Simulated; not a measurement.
Relaxed sheet of LaTeI:

```yaml
crystal:
  lattice:
    - [4.62036, 0.00000, 0.00000]
    - [-2.31018, 4.00135, 0.00000]
    - [0.00000, 0.00000, 32.00000]
  periodic: [true, true, false]
  atoms:
    - { symbol: La, position: [0.00000, 0.00000, 0.50448] }
    - { symbol: Te, position: [0.33333, 0.66667, 0.55404] }
    - { symbol: I, position: [0.66667, 0.33333, 0.44148] }
```

Computed with an electronic-structure code, DFT PBE+D3(BJ), scalar-relativistic, plane waves, PAW. Cutoff 420 eV; k points 9×9×1 on the computed 3-atom cell (Γ-centred); Gaussian smearing, width 0.02 eV; no spin polarisation. No periodic images along c.

Atoms relax at each strain; gaps are the least on the k mesh and, where one was run, the band path; stress is positive in compression. Unstrained, the thickness is 3.602 Å; its gap was read on the k mesh alone and doesn't compare with the rows, so it is left out.

Problem. How does it respond to strain along x (y held)?

Solution. 
```csv
strain (%),ΔE (meV/cell),σxx (N/m),σyy (N/m),gap,thickness (Å)
-2,5.0,0.44,0.09,2.28 eV,3.659
+2,5.2,-0.44,-0.12,2.47 eV,3.547
+5,30.2,-1.01,-0.28,2.48 eV,3.462
```

Spin-orbit coupling is left out, which matters for the bands of heavy elements. Empty f levels come out too low without a Hubbard U and can form the conduction band's edge or flat bands above it. The sheet is a generated trial structure of the 1T type, which may not exist.

The stresses at ±2 % give C11 = 22 N/m along the strain and C12 = 5 N/m across it. The energy's curvature, (ΔE₊ + ΔE₋)/(ε²·A) with A = 18.49 Å², gives 22 N/m for C11.

Wall times with 3 atoms in the input, where recorded: PBE+D3(BJ) cell relaxation, 27 s; PBE+D3(BJ) relaxation (3 runs), 85 s to 1.8 min each. They ran on 2 threads of Arm Neoverse V1. Launch command: `dft run input.yaml --threads 2 --pin off --max-ram 5632MiB --backend cpu --events-out ev --progress --plain --runs-dir out`. Each time covers all that its run computed. The hosts were shared, so the times are rough. The program was a development build.
